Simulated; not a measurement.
This Zr2BeS4 structure is the end of a relaxation. The cell was found from a structure generator's guess, not taken from experiment.

Computed with DFT PBE, scalar-relativistic, plane waves, PAW. Cutoff 420 eV, Γ-centred mesh, Gaussian smearing, no spin polarisation.

```
Zr Be S
1.0
     3.50411    0.00000    0.00000
    -1.75206    3.03465    0.00000
     0.00000    0.00000   12.52251
Zr Be S
2 1 4
Direct
  0.00000 0.00000 0.26001
  0.00000 0.00000 0.73999
  0.00000 0.00000 0.50000
  0.33333 0.66667 0.40103
  0.66667 0.33333 0.59897
  0.66667 0.33333 0.86160
  0.33333 0.66667 0.13840
```

Energies over the elements count from the elements' standard structures at the same level, with no fitted energy shifts.

(1) Find its symmetry and describe it.

(2) How far does it lie from the elements in energy?

(3) Is it a metal?

(4) From what recipe could a structure generator have reached it?

Answers

(1) P-3m1 (No. 164). Conventional cell: a = 3.504 Å, c = 12.523 Å. Zr is surrounded by 3 S at 2.53 Å, 3 S at 2.69 Å and 1 Be at 3.01 Å; around Be lie 6 S at 2.37 Å and 2 Zr at 3.01 Å; S on its first site is surrounded by 3 Be at 2.37 Å and 3 Zr at 2.69 Å; around S on its second site lie 3 Zr at 2.53 Å.

(2) −1.22 eV/atom.

(3) Yes, bands cross the Fermi level on the 12×12×4 mesh.

(4) One such recipe: species swapped into a database cell of LiTa2S4 (P-3m1, No. 164). Other recipes can lead to the same cell.

The last run used a 12×12×4 mesh (in the run's order of axes) for its 7-atom cell and Gaussian smearing of 0.10 eV. No dispersion correction is applied, so the spacing and binding between layers, chains or molecules are poorly described. The cell is a metal run without spin; a magnetic state may lie lower. The reference form of S is held partly by dispersion forces, which this level lacks. Symmetry constrained the relaxation, so the result can be a saddle point. Another cell of the same search, in Pm, lies 120 meV/atom lower, so this cell isn't the stable form at this level.

Wall time of the runs with 7 atoms in the input, where recorded: PBE single point, 16 s; PBE cell relaxation (3 runs), 9.5 s to 6.3 min each. They ran on one thread of Arm Neoverse V1. Launch command: `dft run input.yaml --threads 1 --pin off --max-ram 2560MiB --backend cpu --events-out ev --progress --plain --runs-dir out`. This isn't a like-for-like benchmark. The hosts were shared, and the program was a development build.
